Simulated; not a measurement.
From three elastic constants to directional properties of MgO

Theory: DFT PBE0, scalar-relativistic, plane waves, PAW. Settings: 420 eV plane-wave cutoff, Γ-centred 6×6×6 mesh, fixed occupations. No spin polarisation.

The cell is fixed (symmetry leaves no force on the atoms) and stands under -0.1 GPa:
```cif
data_structure
_symmetry_space_group_name_H-M 'F-43m'
_symmetry_Int_Tables_number 216
_cell_length_a 4.5644
_cell_length_b 4.5644
_cell_length_c 4.5644
_cell_angle_alpha 90.000
_cell_angle_beta 90.000
_cell_angle_gamma 90.000
_cell_volume 95.09
loop_
_atom_site_label
_atom_site_type_symbol
_atom_site_symmetry_multiplicity
_atom_site_Wyckoff_symbol
_atom_site_fract_x
_atom_site_fract_y
_atom_site_fract_z
_atom_site_occupancy
Mg1 Mg 4 a 0.00000 0.00000 0.00000 1
O1 O 4 d 0.25000 0.25000 0.75000 1
```

The cell is the ideal cubic zincblende prototype; this isn't the usual structure of the compound.

With ions relaxed, on the cubic axes: C11 = 155.3, C12 = 110.9, C44 = 88.1 GPa. The density is 2.815 g/cm³.

Problem. Is the crystal stable against strain, and how anisotropic is it?

Solution. Born's conditions hold: C11 + 2C12 = 377.2, C11 − C12 = 44.4 and C44 = 88.1 GPa are all positive. B = (C11 + 2C12)/3 = 125.7 GPa. The two shear moduli are C44 and C′ = (C11 − C12)/2 = 22.2 GPa, so Zener's ratio is A = C44/C′ = 3.97: the tetragonal shear C′ is the soft one, as in many fcc and bcc metals and zincblende crystals. The Cauchy pressure C12 − C44 is 22.8 GPa; it would vanish for pair forces between atoms on inversion centres at zero pressure, and a positive value is usual with metallic or many-body binding, and where atoms off inversion centres relax under shear, which lowers C44.

Problem. Give the sound speeds along the three symmetry directions.

Solution. The Christoffel equation gives ρv² for each branch:
```csv
direction,branch,ρv²,GPa,v (m/s)
[100],L,C11,155.3,7428
[100],T (×2),C44,88.1,5594
[110],L,(C11 + C12 + 2C44)/2,221.2,8865
[110],"T, u ∥ [001]",C44,88.1,5594
[110],"T, u ∥ [1-10]",(C11 − C12)/2,22.2,2808
[111],L,(C11 + 2C12 + 4C44)/3,243.2,9294
[111],T (×2),(C11 − C12 + C44)/3,44.2,3961
```

In a piezoelectric crystal some branches stiffen further, which is left out.

Problem. How does Young's modulus depend on direction?

Solution. Inverting gives S11 = 15.906, S12 = -6.627, S44 = 11.351 TPa⁻¹. Along a unit vector (l, m, n), 1/E = S11 − 2(S11 − S12 − S44/2)(l²m² + m²n² + n²l²), where the last bracket is 0, 1/4 and 1/3 for [100], [110] and [111]: E = 63, 134 and 214 GPa. With A > 1 the body diagonal is stiffest. For a film on (001), the biaxial modulus is C11 + C12 − 2C12²/C11 = 108 GPa and the normal strain is −2C12/C11 = -1.43 times the in-plane one.

Cost: 2 runs of about 12 core-minutes in all, on Arm Neoverse V2 (shared hosts).

Zincblende MgO resists compression far better than tetragonal shear: B is 125.7 GPa, but C′ only 22.2 GPa. The reason lies in the geometry of the tetrahedral network. Its bonds run along the body diagonals, so a volume-conserving tetragonal strain leaves their lengths unchanged to first order and mainly bends the angles between them. In so ionic a compound, with little directional sp³ bonding, the resistance to bending is probably weak. The C44 shear does stretch and compress bonds, even though sublattice displacement relieves part of the strain. The same contrast makes Young's modulus largest along [111] and the [1-10]-polarised shear wave along [110] the slowest. In rocksalt MgO the bonds lie along the cube axes, where tetragonal shear changes their lengths directly, so the softness found here belongs to the structure rather than to the Mg–O bond as such. The positive elastic moduli establish resistance to small uniform strains, but not stability against finite-wavelength phonons or a barrier to transformation into rocksalt.
